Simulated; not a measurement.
## LaZn: pressure and energy above zero pressure cell against volume per atom

Plane-wave density functional theory, PAW datasets, Gaussian smearing 0.05 eV: one cell with all forces under 0.002 eV/angstrom; stress (xx yy zz yz xz xy) and pressure positive in compression; spin moments; energy counted from the lowest of this functional's runs near zero pressure. The results are calculated, by an electronic-structure code.

Cell of the first row (space group Pm-3m, No. 221):
```
LaZn
1.0
      3.5993     0.0000     0.0000
      0.0000     3.5993     0.0000
      0.0000     0.0000     3.5993
La Zn
1 1
Direct
  0.00000 0.00000 0.00000
  0.50000 0.50000 0.50000
```

Settings of every row: functional LDA; exact exchange fraction 0; fraction rule fixed; exchange screening 0 Å⁻¹; dispersion none; spin treatment none; moment partition spheres; spin axis none; wave cutoff 420 eV; k mesh 8x8x8; SCF start atoms; lower state search light; symmetry use detected.

Atom first moment, atom hubbard u: 0 on all atoms.

Limits: no spin-orbit coupling, which matters for these elements.

| row | volume per atom (Å³) | pressure (GPa) | energy above zero pressure cell (meV per atom) |
| --- | --- | --- | --- |
| 1 | 23.315 | 2.55 | 7.31 |
| 2 | 23.801 | ? | ? |
| 3 | 24.287 | -0.02 | 0 |
| 4 | 24.772 | -1.13 | 1.84 |
| 5 | 25.258 | -2.12 | 6.85 |
| 6 | 25.655 | -2.86 | 13.09 |
| 7 | 26.367 | -4.05 | 28.56 |

Question: what pressure and energy above zero pressure cell should row 2 give?

Worked fit of pressure. Take u = (V_r/V)^(2/3) − 1 with V_r = 25.015 Å³ an atom, which is twice the finite (Eulerian) strain; such expansions in the strain, on which the Birch-Murnaghan equation of state is built, carry the rest volume and the bulk modulus. The shown rows have u = 0.04804, 0.01988, 0.00653, -0.00642, -0.0167, -0.03448. Least squares give pressure = −1.636 + 77.11 × u + 208.3 × u² GPa; a straight line predicts inner rows, each left out in turn, worse (root mean square 0.14 against 0.0064 GPa). The rows lie off it by 0.00, 0.00, -0.01, 0.00, 0.01, 0.00. The pressure vanishes at u = 0.0201, or V = 24.28 Å³ an atom, and there the bulk modulus at fixed shape and fractions is B = −V dP/dV = (2/3)(1 + u) dP/du = 58.1 GPa. The withheld row has u = 0.03372, so the fit gives −1.636 + 77.11 × (0.03372) + 208.3 × (0.03372)² = 1.20 GPa.

The calculation gave 1.2 GPa. The fit meets it to the printed digit.

Worked fit of energy above zero pressure cell. Take u = (V_r/V)^(2/3) − 1 with V_r = 25.015 Å³ an atom, which is twice the finite (Eulerian) strain; such expansions in the strain, on which the Birch-Murnaghan equation of state is built, carry the rest volume and the bulk modulus. The shown rows have u = 0.04804, 0.01988, 0.00653, -0.00642, -0.0167, -0.03448. Least squares give energy above zero pressure cell = 3.969 − 388.35 × u + 9467.1 × u² + 1339 × u³ meV per atom; a parabola predicts inner rows, each left out in turn, worse (root mean square 0.029 against 0.0036 meV per atom). All shown rows lie on it to the printed digit. Its lowest point lies at u = 0.0204, or V = 24.27 Å³ an atom, and the curvature there gives the bulk modulus at fixed shape and fractions, B = (4/9)(1 + u)² E″(u)/V = 58.4 GPa. The withheld row has u = 0.03372, so the fit gives 3.969 − 388.35 × (0.03372) + 9467.1 × (0.03372)² + 1339 × (0.03372)³ = 1.69 meV per atom.

The calculation gave 1.7 meV per atom. The fit lies 0.01 meV per atom (0.035 % of the column's range) below it, one unit of the last digit.

Time and hardware: 7 timed runs behind this (LDA single point; inputs of 2 atoms) took 0.55 to 0.6 s of wall time each (median 0.57 s), on 4 threads of Arm Neoverse V2. Launch command: `dft run input.yaml --threads 4 --pin off --max-ram 6144MiB --backend cpu --events-out ev --progress --plain --runs-dir out`. The hosts were shared, and the program was a development build.
